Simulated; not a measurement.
# Is this Zr2TiO6 structure stable?

It was reached by relaxing an invented guess, and it needn't be the stable form of this composition.

Theory: DFT PBE, scalar-relativistic, plane waves, PAW. Settings of the last relaxation (9-atom cell): 420 eV, 10×10×10 k points, Gaussian smearing of 0.02 eV, no spin polarisation.

```yaml
crystal:
  lattice:
    - [-1.77783, 1.77783, 7.54777]
    - [1.77783, -1.77783, 7.54777]
    - [1.77783, 1.77783, -7.54777]
  atoms:
    - { symbol: Zr, position: [0.83540, 0.83540, 0.00000] }
    - { symbol: Zr, position: [0.16460, 0.16460, 0.00000] }
    - { symbol: Ti, position: [0.50000, 0.50000, 0.00000] }
    - { symbol: O, position: [0.75000, 0.25000, 0.50000] }
    - { symbol: O, position: [0.07950, 0.57950, 0.50000] }
    - { symbol: O, position: [0.42050, 0.92050, 0.50000] }
    - { symbol: O, position: [0.57950, 0.07950, 0.50000] }
    - { symbol: O, position: [0.92050, 0.42050, 0.50000] }
    - { symbol: O, position: [0.25000, 0.75000, 0.50000] }
```

Energies over the elements count from the elements' standard structures at the same level (O₂ as a molecule), with no fitted energy shifts.

Task: These tests were run: energy against the elements; elastic tensor. What do they show?

Result:

```csv
test,result
energy against the elements,−3.113 eV/atom
elastic tensor,least eigenvalue -41 GPa
```

It fails one test: elastic tensor. So it isn't even a local minimum.

The run for the elastic tensor used a 10×10×10 k mesh.

Wall times with 9 atoms in the input, where recorded: PBE single point, 33 s; PBE cell relaxation (2 runs), 64 s to 2.8 min each; PBE elastic-constant run, 44 min. They ran on one thread of Arm Neoverse V1. Launch command: `dft run input.yaml --threads 1 --pin off --max-ram 2560MiB --backend cpu --events-out ev --progress --plain --runs-dir out`. Each time covers all that its run computed. The hosts were shared with other jobs. The program was a development build.
